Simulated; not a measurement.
# ThAs (rocksalt): equation of state and elastic constants

Aim: the bulk modulus of ThAs (rocksalt) from energies at several volumes around the relaxed one, then the elastic tensor.

Computed with an electronic-structure code (DFT PBE, scalar-relativistic, plane waves, PAW, unless a step's input says otherwise).

## Step 1: The structure to begin with

Symmetry: Fm-3m, No. 225, cubic system. The conventional cell has a = 6.010 Å, b = 6.010 Å, c = 6.010 Å, α = 90.00°, β = 90.00°, γ = 90.00°. Th (site symmetry m-3m) has 6 As at 3.01 Å as nearest neighbours. As (site symmetry m-3m) has 6 Th at 3.01 Å as nearest neighbours.

As a file:

```cif
data_structure
_symmetry_space_group_name_H-M 'P 1'
_symmetry_Int_Tables_number 1
_cell_length_a 4.2498
_cell_length_b 4.2498
_cell_length_c 4.2498
_cell_angle_alpha 60.000
_cell_angle_beta 60.000
_cell_angle_gamma 60.000
_cell_volume 54.27
loop_
_atom_site_label
_atom_site_type_symbol
_atom_site_fract_x
_atom_site_fract_y
_atom_site_fract_z
_atom_site_occupancy
Th1 Th 0.50000 0.50000 0.50000 1
As1 As 0.00000 0.00000 0.00000 1
```

An earlier run at PBE left this cell at 27.137 Å³/atom and 0.00 GPa (10×10×10 mesh).

Volume factors to run: 0.980, 1.020, 0.960, 1.040, 1.070, 1.100, 0.945.

## Step 2: At 0.980 of the relaxed volume

The input, input.yaml:

```yaml
crystal:
  lattice:
    - [0.0, 2.9848799327, 2.9848799327]
    - [2.9848799327, 0.0, 2.9848799327]
    - [2.9848799327, 2.9848799327, 0.0]
  atoms:
    - { symbol: Th, position: [0.5, 0.5, 0.5] }
    - { symbol: As, position: [0.0, 0.0, 0.0] }
basis:
  ecutwfc: 420
  ecutrho_ratio: 4
kpoints:
  mp_grid: { grid: [10, 10, 10] }
hamiltonian:
  xc: pbe
scf:
  occupations: { method: gaussian, width: 0.05 }
output:
  forces: true
  stress: true
  eigenvalues: true
```

Standard output (excerpt; [...] marks lines left out):

```text
Warning: RAYON_NUM_THREADS=2 ignored (pool sized by the plan → 2); use --threads N
[...]
Pseudopotentials: kind: paw
Pseudopotential: Th, paw, valence charge 12, recommended cutoff 420 eV (normal), Th.paw
Pseudopotential: As, paw, valence charge 15, recommended cutoff 420 eV (normal), As.paw
Functional definition: PBE
[...]
Crystal: 2 atoms, lattice volume = 53.188 Å³
Basis set: ecut = 420 eV, 1037 PW (Γ), exchange–correlation on 60×60×60 points (8 copies of the dense FFT grid, shifted against one another)
Bands: 18, of which v1, the nominal top of the filled ones, is band 14 counted from 1 (13 counted from 0)
Symmetry: 48 space group operations
Space group: Fm-3m (ITA 225), of the structure as read, at distance tolerance 3.8e-5 Å
k-points: 47 of 1000
[...]
SCF iter   1: F=—  HF=-18092.583810 eV  |F-HF|=—  |Δ(HF+E_count)|=         —  Δρ=1.30e-3  dr2=2.67e-4  ethr=1.77e-3  ⟨swp⟩=4.1  Hψ=3406  notcnv=0
[...]
SCF iter   6: F=-18092.584293 eV  HF=-18092.584293 eV  |F-HF|=4.03e-9  |Δ(HF+E_count)|=   1.36e-7  Δρ=3.16e-6  dr2=3.21e-9  ethr=3.70e-10  ⟨swp⟩=5.6  Hψ=3709  notcnv=0
[...]
SCF converged after 6 iterations
Free energy (F): -18092.584293 eV
[...]
E sigma→0 (E₀):  -18092.583179 eV
Entropy (-TS):   -0.002227 eV (-1.113 meV/atom)
Fermi energy:    13.986955 eV
[...]
--- Forces (eV/Å), atoms counted from 1 ---
  atom   1  Th     0.00000000    -0.00000000    -0.00000000
  atom   2  As     0.00000000     0.00000000     0.00000000
[...]
--- Stress (GPa, compression-positive) ---
        2.113285      -0.000000      -0.000000
        0.000000       2.113285       0.000000
       -0.000000       0.000000       2.113285
  P = ⅓ Tr σ = 2.1133 GPa (21.133 kbar)
--- Band table (eV; the first three rows and the last of 47) ---
  k-point 0: bands = ["-25.8799", "-21.2342", "-21.2342", "-21.2149", "-21.2149", "-21.2149", "-3.6240", "-3.6240", "-3.6240", "2.2963", "12.3587", "12.3587", "12.3587", "14.0905", "14.0905", "14.0905", "15.0106", "15.2522"]
[...]
```

It took 1.8 s on 2 threads of an x86-64 CPU, shared host; peak memory 0.39 GiB.

Read off: volume 26.594 Å³/atom, pressure 2.11 GPa, no gap.

## Step 3: At 1.020 of the relaxed volume

input.yaml: that of step 2 with these lines changed.

```diff
@@ -2,5 +2,5 @@
   lattice:
-    - [0.0, 2.9848799327, 2.9848799327]
-    - [2.9848799327, 0.0, 2.9848799327]
-    - [2.9848799327, 2.9848799327, 0.0]
+    - [0.0, 3.0249502166, 3.0249502166]
+    - [3.0249502166, 0.0, 3.0249502166]
+    - [3.0249502166, 3.0249502166, 0.0]
   atoms:
```

Standard output (excerpt; [...] marks lines left out):

```text
Warning: RAYON_NUM_THREADS=2 ignored (pool sized by the plan → 2); use --threads N
[...]
[... 4 set-up lines as earlier in the session ...]
[...]
Crystal: 2 atoms, lattice volume = 55.359 Å³
Basis set: ecut = 420 eV, 1067 PW (Γ), exchange–correlation on 60×60×60 points (8 copies of the dense FFT grid, shifted against one another)
Bands: 18, of which v1, the nominal top of the filled ones, is band 14 counted from 1 (13 counted from 0)
[... 2 set-up lines as earlier in the session ...]
k-points: 47 of 1000
[...]
SCF iter   1: F=—  HF=-18092.584519 eV  |F-HF|=—  |Δ(HF+E_count)|=         —  Δρ=1.27e-3  dr2=3.20e-4  ethr=1.77e-3  ⟨swp⟩=4.1  Hψ=3390  notcnv=0
[...]
SCF iter   6: F=-18092.584815 eV  HF=-18092.584815 eV  |F-HF|=8.81e-9  |Δ(HF+E_count)|=   4.93e-8  Δρ=4.59e-6  dr2=7.28e-9  ethr=2.33e-10  ⟨swp⟩=6.0  Hψ=3458  notcnv=0
[...]
SCF converged after 6 iterations
Free energy (F): -18092.584815 eV
[...]
E sigma→0 (E₀):  -18092.583615 eV
Entropy (-TS):   -0.002399 eV (-1.200 meV/atom)
Fermi energy:    13.389186 eV
[...]
--- Forces (eV/Å), atoms counted from 1 ---
  atom   1  Th     0.00000000    -0.00000000     0.00000000
  atom   2  As     0.00000000    -0.00000000     0.00000000
[...]
--- Stress (GPa, compression-positive) ---
       -1.892462      -0.000000      -0.000000
       -0.000000      -1.892462       0.000000
       -0.000000       0.000000      -1.892462
  P = ⅓ Tr σ = -1.8925 GPa (-18.925 kbar)
--- Band table (eV; the first three rows and the last of 47) ---
  k-point 0: bands = ["-26.6361", "-21.8559", "-21.8559", "-21.8386", "-21.8386", "-21.8386", "-4.3685", "-4.3685", "-4.3685", "1.8073", "11.7698", "11.7698", "11.7698", "13.4985", "13.4985", "13.4985", "14.3563", "14.5867"]
[...]
```

It took 5.7 s on 2 threads of an x86-64 CPU, shared host; peak memory 0.39 GiB.

This gives: volume 27.679 Å³/atom, pressure -1.89 GPa, a metal on this mesh.

## Step 4: Volume × 0.960

input.yaml: that of step 3 with these lines changed.

```diff
@@ -2,5 +2,5 @@
   lattice:
-    - [0.0, 3.0249502166, 3.0249502166]
-    - [3.0249502166, 0.0, 3.0249502166]
-    - [3.0249502166, 3.0249502166, 0.0]
+    - [0.0, 2.964434908, 2.964434908]
+    - [2.964434908, 0.0, 2.964434908]
+    - [2.964434908, 2.964434908, 0.0]
   atoms:
```

Standard output (excerpt; [...] marks lines left out):

```text
Warning: RAYON_NUM_THREADS=2 ignored (pool sized by the plan → 2); use --threads N
[...]
[... 4 set-up lines as earlier in the session ...]
[...]
Crystal: 2 atoms, lattice volume = 52.102 Å³
Basis set: ecut = 420 eV, 965 PW (Γ), exchange–correlation on 60×60×60 points (8 copies of the dense FFT grid, shifted against one another)
Bands: 18, of which v1, the nominal top of the filled ones, is band 14 counted from 1 (13 counted from 0)
[... 1 set-up line as earlier in the session ...]
Space group: Fm-3m (ITA 225), of the structure as read, at distance tolerance 3.7e-5 Å
k-points: 47 of 1000
[...]
SCF iter   1: F=—  HF=-18092.561674 eV  |F-HF|=—  |Δ(HF+E_count)|=         —  Δρ=1.32e-3  dr2=2.69e-4  ethr=1.77e-3  ⟨swp⟩=4.2  Hψ=3432  notcnv=0
[...]
SCF iter   6: F=-18092.562158 eV  HF=-18092.562158 eV  |F-HF|=3.12e-9  |Δ(HF+E_count)|=   1.39e-7  Δρ=2.98e-6  dr2=2.90e-9  ethr=3.70e-10  ⟨swp⟩=5.6  Hψ=3696  notcnv=0
[...]
SCF converged after 6 iterations
Free energy (F): -18092.562158 eV
[...]
E sigma→0 (E₀):  -18092.561098 eV
Entropy (-TS):   -0.002120 eV (-1.060 meV/atom)
Fermi energy:    14.302071 eV
[...]
--- Forces (eV/Å), atoms counted from 1 ---
  atom   1  Th     0.00000000    -0.00000000    -0.00000000
  atom   2  As     0.00000000    -0.00000000    -0.00000000
[...]
--- Stress (GPa, compression-positive) ---
        4.463011      -0.000000       0.000000
        0.000000       4.463011      -0.000000
       -0.000000      -0.000000       4.463011
  P = ⅓ Tr σ = 4.4630 GPa (44.630 kbar)
--- Band table (eV; the first three rows and the last of 47) ---
  k-point 0: bands = ["-25.4817", "-20.9064", "-20.9064", "-20.8861", "-20.8861", "-20.8861", "-3.2317", "-3.2317", "-3.2317", "2.5565", "12.6707", "12.6707", "12.6707", "14.4028", "14.4028", "14.4028", "15.3538", "15.6040"]
[...]
```

It took 2.2 s on 2 threads of an x86-64 CPU, shared host; peak memory 0.39 GiB.

Read off: volume 26.051 Å³/atom, pressure 4.46 GPa, metallic.

## Step 5: Volume × 1.040

input.yaml: that of step 4 with these lines changed.

```diff
@@ -2,5 +2,5 @@
   lattice:
-    - [0.0, 2.964434908, 2.964434908]
-    - [2.964434908, 0.0, 2.964434908]
-    - [2.964434908, 2.964434908, 0.0]
+    - [0.0, 3.0445933009, 3.0445933009]
+    - [3.0445933009, 0.0, 3.0445933009]
+    - [3.0445933009, 3.0445933009, 0.0]
   atoms:
```

Standard output (excerpt; [...] marks lines left out):

```text
Warning: RAYON_NUM_THREADS=2 ignored (pool sized by the plan → 2); use --threads N
[...]
[... 4 set-up lines as earlier in the session ...]
[...]
Crystal: 2 atoms, lattice volume = 56.444 Å³
Basis set: ecut = 420 eV, 1067 PW (Γ), exchange–correlation on 60×60×60 points (8 copies of the dense FFT grid, shifted against one another)
Bands: 18, of which v1, the nominal top of the filled ones, is band 14 counted from 1 (13 counted from 0)
[... 2 set-up lines as earlier in the session ...]
k-points: 47 of 1000
[...]
SCF iter   1: F=—  HF=-18092.565945 eV  |F-HF|=—  |Δ(HF+E_count)|=         —  Δρ=1.28e-3  dr2=3.81e-4  ethr=1.77e-3  ⟨swp⟩=4.1  Hψ=3367  notcnv=0
[...]
SCF iter   6: F=-18092.566119 eV  HF=-18092.566119 eV  |F-HF|=1.39e-8  |Δ(HF+E_count)|=   2.40e-8  Δρ=2.82e-6  dr2=4.85e-9  ethr=9.47e-11  ⟨swp⟩=3.4  Hψ=3473  notcnv=0
[...]
SCF converged after 6 iterations
Free energy (F): -18092.566119 eV
[...]
E sigma→0 (E₀):  -18092.564884 eV
Entropy (-TS):   -0.002470 eV (-1.235 meV/atom)
Fermi energy:    13.105426 eV
[...]
--- Forces (eV/Å), atoms counted from 1 ---
  atom   1  Th     0.00000000    -0.00000000    -0.00000000
  atom   2  As     0.00000000    -0.00000000    -0.00000000
[...]
--- Stress (GPa, compression-positive) ---
       -3.593909       0.000000      -0.000000
        0.000000      -3.593909      -0.000000
        0.000000      -0.000000      -3.593909
  P = ⅓ Tr σ = -3.5939 GPa (-35.939 kbar)
--- Band table (eV; the first three rows and the last of 47) ---
  k-point 0: bands = ["-26.9953", "-22.1508", "-22.1508", "-22.1344", "-22.1344", "-22.1344", "-4.7219", "-4.7219", "-4.7219", "1.5771", "11.4915", "11.4915", "11.4915", "13.2176", "13.2176", "13.2176", "14.0440", "14.2716"]
[...]
```

Run time: 1.9 s. Hardware: 2 threads of an x86-64 CPU, shared host; peak memory 0.39 GiB.

In short: volume 28.222 Å³/atom, pressure -3.59 GPa, no gap.

## Step 6: Volume × 1.070

input.yaml: that of step 5 with these lines changed.

```diff
@@ -2,5 +2,5 @@
   lattice:
-    - [0.0, 3.0445933009, 3.0445933009]
-    - [3.0445933009, 0.0, 3.0445933009]
-    - [3.0445933009, 3.0445933009, 0.0]
+    - [0.0, 3.0735911728, 3.0735911728]
+    - [3.0735911728, 0.0, 3.0735911728]
+    - [3.0735911728, 3.0735911728, 0.0]
   atoms:
```

Standard output (excerpt; [...] marks lines left out):

```text
Warning: RAYON_NUM_THREADS=2 ignored (pool sized by the plan → 2); use --threads N
[...]
[... 4 set-up lines as earlier in the session ...]
[...]
Crystal: 2 atoms, lattice volume = 58.072 Å³
Basis set: ecut = 420 eV, 1139 PW (Γ), exchange–correlation on 60×60×60 points (8 copies of the dense FFT grid, shifted against one another)
Bands: 18, of which v1, the nominal top of the filled ones, is band 14 counted from 1 (13 counted from 0)
[... 1 set-up line as earlier in the session ...]
Space group: Fm-3m (ITA 225), of the structure as read, at distance tolerance 3.9e-5 Å
k-points: 47 of 1000
[...]
SCF iter   1: F=—  HF=-18092.517861 eV  |F-HF|=—  |Δ(HF+E_count)|=         —  Δρ=1.32e-3  dr2=5.47e-4  ethr=1.77e-3  ⟨swp⟩=4.1  Hψ=3359  notcnv=0
[...]
SCF iter   6: F=-18092.517957 eV  HF=-18092.517957 eV  |F-HF|=6.48e-9  |Δ(HF+E_count)|=   1.17e-8  Δρ=4.43e-6  dr2=1.01e-8  ethr=2.80e-10  ⟨swp⟩=5.8  Hψ=3348  notcnv=0
[...]
SCF converged after 6 iterations
Free energy (F): -18092.517957 eV
[...]
E sigma→0 (E₀):  -18092.516675 eV
Entropy (-TS):   -0.002564 eV (-1.282 meV/atom)
Fermi energy:    12.697238 eV
[...]
--- Forces (eV/Å), atoms counted from 1 ---
  atom   1  Th     0.00000000    -0.00000000     0.00000000
  atom   2  As     0.00000000     0.00000000    -0.00000000
[...]
--- Stress (GPa, compression-positive) ---
       -5.824309      -0.000000      -0.000000
        0.000000      -5.824309       0.000000
        0.000000      -0.000000      -5.824309
  P = ⅓ Tr σ = -5.8243 GPa (-58.243 kbar)
--- Band table (eV; the first three rows and the last of 47) ---
  k-point 0: bands = ["-27.5119", "-22.5758", "-22.5758", "-22.5606", "-22.5606", "-22.5606", "-5.2302", "-5.2302", "-5.2302", "1.2479", "11.0923", "11.0923", "11.0923", "12.8137", "12.8137", "12.8137", "13.5932", "13.8192"]
[...]
```

Wall time 2.1 s (2 threads of an x86-64 CPU, shared host); peak memory 0.4 GiB.

Read off: volume 29.036 Å³/atom, pressure -5.82 GPa, no gap.

## Step 7: At 1.100 of the relaxed volume

input.yaml: that of step 6 with these lines changed.

```diff
@@ -2,5 +2,5 @@
   lattice:
-    - [0.0, 3.0735911728, 3.0735911728]
-    - [3.0735911728, 0.0, 3.0735911728]
-    - [3.0735911728, 3.0735911728, 0.0]
+    - [0.0, 3.1020519696, 3.1020519696]
+    - [3.1020519696, 0.0, 3.1020519696]
+    - [3.1020519696, 3.1020519696, 0.0]
   atoms:
```

Standard output (excerpt; [...] marks lines left out):

```text
Warning: RAYON_NUM_THREADS=2 ignored (pool sized by the plan → 2); use --threads N
[...]
[... 4 set-up lines as earlier in the session ...]
[...]
Crystal: 2 atoms, lattice volume = 59.700 Å³
Basis set: ecut = 420 eV, 1211 PW (Γ), exchange–correlation on 60×60×60 points (8 copies of the dense FFT grid, shifted against one another)
Bands: 18, of which v1, the nominal top of the filled ones, is band 14 counted from 1 (13 counted from 0)
[... 2 set-up lines as earlier in the session ...]
k-points: 47 of 1000
[...]
SCF iter   1: F=—  HF=-18092.448870 eV  |F-HF|=—  |Δ(HF+E_count)|=         —  Δρ=1.39e-3  dr2=7.95e-4  ethr=1.77e-3  ⟨swp⟩=4.1  Hψ=3345  notcnv=0
[...]
SCF iter   6: F=-18092.448881 eV  HF=-18092.448881 eV  |F-HF|=5.94e-9  |Δ(HF+E_count)|=   2.37e-8  Δρ=4.87e-6  dr2=1.30e-8  ethr=2.62e-10  ⟨swp⟩=5.7  Hψ=3471  notcnv=0
[...]
SCF converged after 6 iterations
Free energy (F): -18092.448881 eV
[...]
E sigma→0 (E₀):  -18092.447557 eV
Entropy (-TS):   -0.002648 eV (-1.324 meV/atom)
Fermi energy:    12.308565 eV
[...]
--- Forces (eV/Å), atoms counted from 1 ---
  atom   1  Th     0.00000000    -0.00000000    -0.00000000
  atom   2  As     0.00000000    -0.00000000    -0.00000000
[...]
--- Stress (GPa, compression-positive) ---
       -7.717484      -0.000000      -0.000000
        0.000000      -7.717484      -0.000000
       -0.000000      -0.000000      -7.717484
  P = ⅓ Tr σ = -7.7175 GPa (-77.175 kbar)
--- Band table (eV; the first three rows and the last of 47) ---
  k-point 0: bands = ["-28.0035", "-22.9799", "-22.9799", "-22.9657", "-22.9657", "-22.9657", "-5.7140", "-5.7140", "-5.7140", "0.9364", "10.7139", "10.7139", "10.7139", "12.4292", "12.4292", "12.4292", "13.1621", "13.3895"]
[...]
```

Run time: 2.5 s. Hardware: 2 threads of an x86-64 CPU, shared host; peak memory 0.4 GiB.

This gives: volume 29.850 Å³/atom, pressure -7.72 GPa, no gap.

## Step 8: Scaling the volume by 0.945

input.yaml: that of step 7 with these lines changed.

```diff
@@ -2,5 +2,5 @@
   lattice:
-    - [0.0, 3.1020519696, 3.1020519696]
-    - [3.1020519696, 0.0, 3.1020519696]
-    - [3.1020519696, 3.1020519696, 0.0]
+    - [0.0, 2.948914022, 2.948914022]
+    - [2.948914022, 0.0, 2.948914022]
+    - [2.948914022, 2.948914022, 0.0]
   atoms:
```

Standard output (excerpt; [...] marks lines left out):

```text
Warning: RAYON_NUM_THREADS=2 ignored (pool sized by the plan → 2); use --threads N
[...]
[... 4 set-up lines as earlier in the session ...]
[...]
Crystal: 2 atoms, lattice volume = 51.288 Å³
Basis set: ecut = 420 eV, 965 PW (Γ), exchange–correlation on 60×60×60 points (8 copies of the dense FFT grid, shifted against one another)
Bands: 18, of which v1, the nominal top of the filled ones, is band 14 counted from 1 (13 counted from 0)
[... 2 set-up lines as earlier in the session ...]
k-points: 47 of 1000
[...]
SCF iter   1: F=—  HF=-18092.534261 eV  |F-HF|=—  |Δ(HF+E_count)|=         —  Δρ=1.34e-3  dr2=2.78e-4  ethr=1.77e-3  ⟨swp⟩=4.1  Hψ=3426  notcnv=0
[...]
SCF iter   6: F=-18092.534630 eV  HF=-18092.534630 eV  |F-HF|=2.75e-9  |Δ(HF+E_count)|=   1.35e-7  Δρ=3.10e-6  dr2=3.41e-9  ethr=3.70e-10  ⟨swp⟩=5.5  Hψ=3649  notcnv=0
[...]
SCF converged after 6 iterations
Free energy (F): -18092.534630 eV
[...]
E sigma→0 (E₀):  -18092.533615 eV
Entropy (-TS):   -0.002030 eV (-1.015 meV/atom)
Fermi energy:    14.545979 eV
[...]
--- Forces (eV/Å), atoms counted from 1 ---
  atom   1  Th     0.00000000    -0.00000000     0.00000000
  atom   2  As     0.00000000    -0.00000000    -0.00000000
[...]
--- Stress (GPa, compression-positive) ---
        6.398889      -0.000000       0.000000
       -0.000000       6.398889      -0.000000
        0.000000       0.000000       6.398889
  P = ⅓ Tr σ = 6.3989 GPa (63.989 kbar)
--- Band table (eV; the first three rows and the last of 47) ---
  k-point 0: bands = ["-25.1737", "-20.6527", "-20.6527", "-20.6315", "-20.6315", "-20.6315", "-2.9280", "-2.9280", "-2.9280", "2.7591", "12.9127", "12.9127", "12.9127", "14.6447", "14.6447", "14.6447", "15.6185", "15.8769"]
[...]
```

Run time: 1.9 s. Hardware: 2 threads of an x86-64 CPU, shared host; peak memory 0.39 GiB.

Result: volume 25.644 Å³/atom, pressure 6.40 GPa, no gap.

## Step 9: The fit

Energies have the smearing extrapolated to zero and count from the lowest point.

```csv
volume (Å³/atom),energy (meV/atom),pressure (GPa),gap (eV)
25.644,28.27,6.40,metal
26.051,14.53,4.46,metal
26.594,3.49,2.11,metal
27.137,0.00,0.00,metal
27.679,3.27,-1.89,metal
28.222,12.64,-3.59,metal
29.036,36.74,-5.82,metal
29.850,71.30,-7.72,metal
```

volume (Å³/atom), energy (meV/atom) and a bar:
```
    25.64       28.3 ############
    26.05       14.5 ######
    26.59        3.5 #
    27.14        0.0 
    27.68        3.3 #
    28.22       12.6 #####
    29.04       36.7 ###############
    29.85       71.3 ##############################
```

## Step 10: The elastic tensor from strained cells

input.yaml: that of step 8 with these lines changed.

```diff
@@ -2,5 +2,5 @@
   lattice:
-    - [0.0, 2.948914022, 2.948914022]
-    - [2.948914022, 0.0, 2.948914022]
-    - [2.948914022, 2.948914022, 0.0]
+    - [0.0, 3.0050486522, 3.0050486522]
+    - [3.0050486522, 0.0, 3.0050486522]
+    - [3.0050486522, 3.0050486522, 0.0]
   atoms:
@@ -21 +21,4 @@
   eigenvalues: true
+elastic:
+  mode: relaxed_ion
+  stencil: two_point
```

Standard output (excerpt; [...] marks lines left out):

```text
Warning: RAYON_NUM_THREADS=2 ignored (pool sized by the plan → 2); use --threads N
[...]
[... 4 set-up lines as earlier in the session ...]
[...]
Crystal: 2 atoms, lattice volume = 54.273 Å³
Basis set: ecut = 420 eV, 1067 PW (Γ), exchange–correlation on 60×60×60 points (8 copies of the dense FFT grid, shifted against one another)
Bands: 18, of which v1, the nominal top of the filled ones, is band 14 counted from 1 (13 counted from 0)
[... 2 set-up lines as earlier in the session ...]
k-points: 47 of 1000
[...]
SCF iter   1: F=—  HF=-18092.590893 eV  |F-HF|=—  |Δ(HF+E_count)|=         —  Δρ=1.29e-3  dr2=2.78e-4  ethr=1.77e-3  ⟨swp⟩=4.1  Hψ=3389  notcnv=0
[...]
  moduli (Voigt/Reuss/Hill, GPa): K = 99.97/99.97/99.97   G = 56.62/34.59/45.61   E = 118.76   ν = 0.302
  mechanically stable: yes (min eigenvalue of sym C = 23.88 GPa)
  strain η (Voigt 11):  stress-route row diagonal C_11 = 240.95 GPa, energy-path curvature d²(F+E_count+ΔE)/dδ²/Ω₀ = 240.93 GPa
         δ    σ_11 (GPa)             F (eV)   n_scf  n_hpsi   n_pw
    -2.000e-3      -0.4914      -18092.5911596       9   38837   1073   relax 0 steps, max|allowed force component| 6.71e-30 eV/Å
     2.000e-3       0.4724      -18092.5911678       6   31068   1073   relax 0 steps, max|allowed force component| 3.94e-31 eV/Å
  strain η (Voigt 23):  stress-route row diagonal C_44 = 23.88 GPa, energy-path curvature d²(F+E_count+ΔE)/dδ²/Ω₀ = 23.89 GPa
         δ    σ_23 (GPa)             F (eV)   n_scf  n_hpsi   n_pw
    -2.000e-3      -0.0478      -18092.5913095       7   60950   1073   relax 0 steps, max|allowed force component| 3.25e-30 eV/Å
     2.000e-3       0.0478      -18092.5913095       6   57278   1073   relax 0 steps, max|allowed force component| 2.96e-30 eV/Å
```

Wall time 24 s (2 threads of an x86-64 CPU, shared host); peak memory 0.51 GiB.

In short: volume 27.137 Å³/atom, pressure 0.00 GPa, a metal on this mesh.

The elastic tensor (GPa, Voigt order xx, yy, zz, yz, xz, xy, in the frame of the lattice vectors):

```
240.9  29.5  29.5   0.0   0.0   0.0
 29.5 240.9  29.5   0.0   0.0   0.0
 29.5  29.5 240.9   0.0   0.0   0.0
  0.0   0.0   0.0  23.9   0.0   0.0
  0.0   0.0   0.0   0.0  23.9   0.0
  0.0   0.0   0.0   0.0   0.0  23.9
```

```csv
modulus (GPa),Voigt,Reuss,Hill
bulk,100.0,100.0,100.0
shear,56.6,34.6,45.6
```

Young's modulus along Cartesian directions: [100] 234, [010] 234, [001] 234, [110] 81, [101] 81, [011] 81, [111] 66 GPa.

## Step 11: Outcome

| quantity | value |
| --- | --- |
| V0 | 27.135 Å³/atom |
| B0 | 100 GPa |
| B0′ | 4.4 |
| scatter of the fit | 0.003 meV/atom |
| C11, C12, C44 | 241, 30, 24 GPa |
| K, G, E (Hill) | 100, 46, 119 GPa |
| Poisson's ratio | 0.30 |

In words: A third-order Birch–Murnaghan fit puts the minimum at 27.14 Å³/atom with a bulk modulus of 100 GPa. One per cent of compression takes about 1.00 GPa. All eigenvalues of the tensor are positive, so the cell is mechanically stable. K/G = 2.19 lies over Pugh's 1.75, an empirical mark of ductile behaviour drawn from metals, and the universal anisotropy index of 3.18 is large. The bulk moduli from the tensor and from the fit agree within 1 %. These are values at 0 K without zero-point motion. Spin–orbit coupling is left out, though the cell holds Th; in elements this heavy it can shift levels and gaps by tenths of an eV.
